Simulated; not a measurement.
Level of theory: DFT PBE, scalar-relativistic, plane waves, PAW. Settings: cutoff 420 eV, Γ-centred meshes spaced at most about 0.3 Å⁻¹, and about 0.25 Å⁻¹ or finer for metals (2π included), Gaussian smearing. No spin polarisation.

Temperature and zero-point effects are left out.

Two relaxed structures of BaY3Si:

A.

```
Ba Y Si
1.0
     5.62301    0.00000    0.00000
     0.00000    5.62301    0.00000
     0.00000    0.00000    5.62301
Ba Y Si
1 3 1
Direct
  0.00000 0.00000 0.00000
  0.50000 0.00000 0.50000
  0.50000 0.50000 0.00000
  0.00000 0.50000 0.50000
  0.50000 0.50000 0.50000
```

B.

```
Ba Y Si
1.0
    10.99278    0.00000    0.00000
     0.00000    5.45643    0.00000
     0.00000    0.00000    5.85157
Ba Y Si
2 6 2
Direct
  0.50000 0.00000 0.00000
  0.00000 0.00000 0.00000
  0.25000 0.50000 0.88292
  0.75000 0.50000 0.11708
  0.50000 0.50000 0.50000
  0.00000 0.50000 0.50000
  0.25000 0.00000 0.49779
  0.75000 0.00000 0.50221
  0.25000 0.50000 0.36439
  0.75000 0.50000 0.63561
```

Problem. Which would you expect to be lower, and how large is the difference?

Solution. B is lower, by 14 meV/atom. A has the antiperovskite type, space group Pm-3m (No. 221), 35.6 Å³/atom and no gap on its mesh; B has space group Pmma (No. 51), 35.1 Å³/atom and no gap. In A, Ba is surrounded by 12 Y at 3.98 Å; Y has 2 Si at 2.81 Å, 4 Ba at 3.98 Å and 8 Y at 3.98 Å; Si has 6 Y at 2.81 Å. In B, Ba has 12 Y at 3.93–4.02 Å and 4 Si at 4.42 Å; Y on a site of symmetry mm2 is surrounded by 1 Si at 2.82 Å, 1 Si at 3.03 Å, 4 Y at 3.54–3.55 Å and 4 Ba at 3.93 Å; around Si lie 5 Y at 2.82–2.86 Å, 1 Y at 3.03 Å and 4 Ba at 4.42 Å; 2 more sites not described. Origin: A, invented; B, invented, then shaken at random and relaxed again. Shaken at random and relaxed again, A falls into B, 14 meV/atom lower, so it is a saddle point or a shallow minimum.

The k mesh leaves some 4 meV/atom of noise in the energy of each metallic cell. Cells without such a test can be saddle points.
